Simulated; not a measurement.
# ThSb (rocksalt): a single-point run

Wanted: a converged single-point run for ThSb (rocksalt), and a check of what comes out. The structure is shown as the input types it.

Program: an electronic-structure code. Level of theory: DFT PBE, scalar-relativistic, plane waves, PAW. These are calculated values, not measurements.

### 1 The structure to begin with

The structure is cubic, space group Fm-3m (No. 225). The conventional cell has a = 6.318 Å, b = 6.318 Å, c = 6.318 Å, α = 90.00°, β = 90.00°, γ = 90.00°. Around Th (site symmetry m-3m) lie 6 Sb at 3.16 Å. Sb (site symmetry m-3m) is surrounded by 6 Th at 3.16 Å.

Coordinates:

```cif
data_structure
_symmetry_space_group_name_H-M 'Fm-3m'
_symmetry_Int_Tables_number 225
_cell_length_a 6.3180
_cell_length_b 6.3180
_cell_length_c 6.3180
_cell_angle_alpha 90.000
_cell_angle_beta 90.000
_cell_angle_gamma 90.000
_cell_volume 252.20
loop_
_atom_site_label
_atom_site_type_symbol
_atom_site_symmetry_multiplicity
_atom_site_Wyckoff_symbol
_atom_site_fract_x
_atom_site_fract_y
_atom_site_fract_z
_atom_site_occupancy
Th1 Th 4 b 0.50000 0.00000 0.00000 1
Sb1 Sb 4 a 0.00000 0.00000 0.00000 1
```

### 2 Input and run

Contents of input.yaml:

```yaml
crystal:
  lattice:
    - [0.0, 3.158998374, 3.158998374]
    - [3.158998374, 0.0, 3.158998374]
    - [3.158998374, 3.158998374, 0.0]
  atoms:
    - { symbol: Th, position: [0.5, 0.5, 0.5], spin: 2.0 }
    - { symbol: Sb, position: [0.0, 0.0, 0.0] }
basis:
  ecutwfc: 420
  ecutrho_ratio: 4
kpoints:
  mp_grid: { grid: [6, 6, 6] }
hamiltonian:
  xc: pbe
scf:
  occupations: { method: gaussian, width: 0.05 }
  max_iter: 60
output:
  forces: true
  stress: true
```

The run is started by

```console
$ dft run input.yaml --threads 4 --pin off --max-ram 6144MiB --backend cpu --events-out ev --progress --plain --runs-dir out
```

Output:

```text
Error: inconsistent input (magnetization.spin_polarized): false but per-atom `spin:`, `per_species`, `initial_magnetization`, `magnetic_field`, or `spin_locking` is set
```

Wall time 0.03 s (4 threads of Intel Xeon Platinum 8259CL at 2.50GHz (Skylake/Cascade Lake), shared host); peak memory 0.043 GiB.

### 3 What went wrong

Nothing was computed: the input was turned down at the start. The line that matters: «inconsistent input (magnetization.spin_polarized): false but per-atom `spin:`, `per_species`, `initial_magnetization`, `magnetic_field`, or `spin_locking` is set»

Starting moments are given, but spin polarisation is off.

The cure: switch spin polarisation on, or remove the moments.

### 4 Again, with the input mended

Other changes include scf.max_iter, output requests.

input.yaml, as its differences from that of step 2:

```diff
@@ -6,3 +6,3 @@
   atoms:
-    - { symbol: Th, position: [0.5, 0.5, 0.5], spin: 2.0 }
+    - { symbol: Th, position: [0.5, 0.5, 0.5] }
     - { symbol: Sb, position: [0.0, 0.0, 0.0] }
@@ -17,3 +17,2 @@
   occupations: { method: gaussian, width: 0.05 }
-  max_iter: 60
 output:
@@ -21 +20,2 @@
   stress: true
+  eigenvalues: true
```

The run is started by

```console
$ dft run input.yaml --threads 4 --pin off --max-ram 6144MiB --backend cpu --events-out ev --progress --plain --runs-dir out
```

From the output:

```text
[...]
Basis set: ecut = 420 eV, 1243 PW (Γ), exchange–correlation on 60×60×60 points (8 copies of the dense FFT grid, shifted against one another)
[...]
k-points: 16 of 216
[...]
SCF iter   1: F=—  HF=-19719.966706 eV  |F-HF|=—  |Δ(HF+E_count)|=         —  Δρ=1.19e-3  dr2=9.31e-4  ethr=1.77e-3  ⟨swp⟩=5.7  Hψ=1286  notcnv=0
preconditioner: auto → none  [insulator: Δε(μ)=0.153 eV  Ē_g=5.185 eV  σ=0.050 eV  W_gap=0.70  n_scr=14 (ndim 8)  ℏωp=14.0 eV  f_vac=0.000  D(μ)=0.74/eV (n_scr^D=0)  ε∞_Penn≈8.3]
SCF iter   2: F=—  HF=-19719.965424 eV  |F-HF|=—  |Δ(HF+E_count)|=   1.28e-3  Δρ=6.80e-4  dr2=2.89e-4  ethr=3.45e-6  ⟨swp⟩=2.0  Hψ=675  notcnv=0  defer=1
[...]
SCF iter   6: F=—  HF=-19719.965388 eV  |F-HF|=—  |Δ(HF+E_count)|=   4.64e-7  Δρ=2.29e-5  dr2=2.27e-7  ethr=4.62e-9  ⟨swp⟩=2.0  Hψ=484  notcnv=0  defer=1
SCF iter   7: F=-19719.965388 eV  HF=-19719.965388 eV  |F-HF|=3.89e-8  |Δ(HF+E_count)|=   1.08e-7  Δρ=8.95e-6  dr2=3.42e-8  ethr=3.70e-10  ⟨swp⟩=5.2  Hψ=1066  notcnv=0
[...]
SCF converged after 7 iterations
Free energy (F): -19719.965388 eV
[...]
E sigma→0 (E₀):  -19719.964927 eV
[...]
Fermi energy:    13.019502 eV
[...]
  P = ⅓ Tr σ = 2.1183 GPa (21.183 kbar)
[...]
```

Run time: 1 s. Hardware: 4 threads of Intel Xeon Platinum 8259CL at 2.50GHz (Skylake/Cascade Lake), shared host; peak memory 0.43 GiB.

### 5 Outcome

```
                           quantity                              value
                          first try                            refused
                              cause  moments without spin polarisation
                         second try            converged, 7 SCF cycles
energy (zero set by the potentials)                     -19719.9654 eV
                           pressure                           2.12 GPa
                    gap on the mesh          none (metal on this mesh)
                      largest force                         0.000 eV/Å
```

What this shows: The mended input goes through in 7 SCF cycles.
